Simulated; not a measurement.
**What a trial cell of HgS relaxes into**

Level of theory: DFT PBE, scalar-relativistic, plane waves, PAW. Cutoff 420 eV, Γ-centred k mesh, Gaussian smearing, no spin polarisation in the final step.

This is the end of a relaxation of cell and atoms.

```
Hg S
1.0
     1.87787   -7.25104    0.00000
     1.87787    7.25104    0.00000
     0.00000    0.00000    3.77094
Hg S
2 2
Cartesian
  1.8779 -5.0363 2.8282
  1.8779 5.0363 0.9427
  1.8779 -2.0511 2.8282
  1.8779 2.0511 0.9427
```

Energies over the elements count from the elements' standard structures at the same level, with no empirical corrections.

Question: What space group does it have?

Answer: Cmcm (No. 63). Conventional cell: a = 3.756 Å, b = 14.502 Å, c = 3.771 Å. Around Hg lie 4 S at 2.67 Å and 1 S at 2.99 Å; S has 4 Hg at 2.67 Å and 1 Hg at 2.99 Å.

Question: What is its formation energy per atom?

Answer: 0.09 eV/atom.

Question: Is it a metal?

Answer: Yes, bands cross the Fermi level on the 12×12×12 mesh.

The final run used a 12×12×12 mesh on its 4-atom cell and 0.10 eV smearing. The k mesh leaves about 4 meV/atom of noise in metals. Weakly bound directions are ill-defined at this level, which has no dispersion term. Spin–orbit coupling is left out. The cell came from a trial start, so HgS may not exist in this structure.

Cost: 4 runs of about 9 core-minutes in all, on Arm Neoverse V2 (shared hosts).